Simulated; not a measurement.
Theory: DFT PBE, scalar-relativistic, plane waves, PAW. All cells share a 420 eV cutoff and Γ-centred k meshes spaced at most about 0.3 Å⁻¹ (about 0.25 or finer for metals, 2π included). No spin polarisation.

Each guess is relaxed in cell and atoms at zero pressure, on a coarse mesh first where it starts far from rest and then on a converged one. The steps can't lower the symmetry of the start, but it can rise. Energies are static (0 K, no zero-point motion).

Two unrelaxed guesses for Ti₃GePt:

A.

Space group Pm-3m (No. 221). a = 4.219 Å, b = 4.219 Å, c = 4.219 Å, α = 90.00°, β = 90.00°, γ = 90.00°
```tsv
atom	site	symmetry	x	y	z
Ti	3c	4/mm.m	0.5000	0.0000	0.5000
Ge	1a	m-3m	0.0000	0.0000	0.0000
Pt	1b	m-3m	0.5000	0.5000	0.5000
```

B.

Space group Pm-3m (No. 221). a = 3.985 Å, b = 3.985 Å, c = 3.985 Å, α = 90.00°, β = 90.00°, γ = 90.00°
```csv
atom,site,symmetry,x,y,z
Ti,3d,4/mm.m,0.5000,0.0000,0.0000
Ge,1a,m-3m,0.0000,0.0000,0.0000
Pt,1b,m-3m,0.5000,0.5000,0.5000
```

Question: Where do they end, and which end is lower?

Answer: A ends lower, by 61 meV/atom. A: Pm-3m at 15.0 Å³/atom → Pm-3m (antiperovskite type) at 21.8 Å³/atom; B: Pm-3m at 12.7 Å³/atom → Pm-3m (antiperovskite type) at 19.6 Å³/atom. Counting Pt or Ti atoms around Ge (for each partner element, those within 1.25 times its shortest distance or 1.15 times the sum of covalent radii, where it is the nearest in units of that sum or under 1.3; the shortest distance is added where it is long for a bond), the end of A has Ge 12 from 3.4 Å and the end of B has Ge 6. End of A. Conventional cell: a = 4.780 Å. Ti is surrounded by 2 Pt at 2.39 Å, 4 Ge at 3.38 Å and 8 Ti at 3.38 Å; Ge is surrounded by 12 Ti at 3.38 Å; around Pt lie 6 Ti at 2.39 Å. End of B. Conventional cell: a = 4.611 Å. Ti has 2 Ge at 2.31 Å, 4 Pt at 3.26 Å and 8 Ti at 3.26 Å; Ge is surrounded by 6 Ti at 2.31 Å; Pt has 12 Ti at 3.26 Å.

Ends held by symmetry can be saddle points. Even the lowest of the cells shown lies +0.25 eV/atom against the elements. Spin–orbit coupling, which can matter for Pt, is left out. Some candidate types were left out of the draw beforehand, so a known form may be missing.
